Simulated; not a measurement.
The elements of this relaxed trial sheet are hidden behind letters. Only a and b repeat, and vacuum parts the sheet from its images along c.

```
lattice vectors (Å)
   3.9685    0.0000    0.0000
   0.0000    6.3041    0.0000
   0.0000    0.0000   32.2830
fractional positions
X 0.0000 0.0000 0.2943
X 0.0000 0.5000 0.2943
Z 0.0000 0.7500 0.2281
Z 0.5000 0.7500 0.3322
Z 0.0000 0.2500 0.3605
Z 0.5000 0.2500 0.2563
```

Theory: DFT PBE, scalar-relativistic, plane waves, PAW. Settings of the last relaxation (6-atom cell): 420 eV, 10×6×1 k points, Gaussian smearing of 0.10 eV, no spin polarisation.

| Quantity | Value |
| --- | --- |
| Layer group | pmma (No. 41) |
| In-plane cell | a = 3.968 Å, b = 6.304 Å, γ = 90.0° |
| Area per atom | 4.17 Å² |
| Thickness between the outermost nuclei | 4.27 Å |
| Energy over the elements | −1.48 eV/atom |
| Gap on the 10×6×1 mesh of the 6-atom cell | 0 eV (a metal) |

Energies are uncorrected and count from the elements' standard states at the same level.

Problem. X is a d-block element of period 4 and Z is a p-block element of period 4. Which elements are they?

Solution. X = Sc, Z = Br, so the formula is ScBr2. Sc at height 2.14 Å has 6 Br at 2.66–2.81 Å; Br at height 0.00 Å has 2 Sc at 2.66 Å; Br at height 3.36 Å has 4 Sc at 2.81 Å. Other elements may fit the hints; this set was computed.

A later test with randomly moved atoms came back to the same energy, though modes that don't fit the test's cell weren't probed.

Wall times with 6 atoms in the input, where recorded: PBE single point (2 runs), 5.7 to 24 s each; PBE cell relaxation, 40 s. They ran on 4 threads of Arm Neoverse V1. Launch command: `dft run input.yaml --threads 4 --pin off --max-ram 8192MiB --backend cpu --events-out ev --progress --plain --runs-dir out`. The times give a sense of scale, and aren't a controlled comparison. The hosts were shared, so the times are rough. The program was a development build.
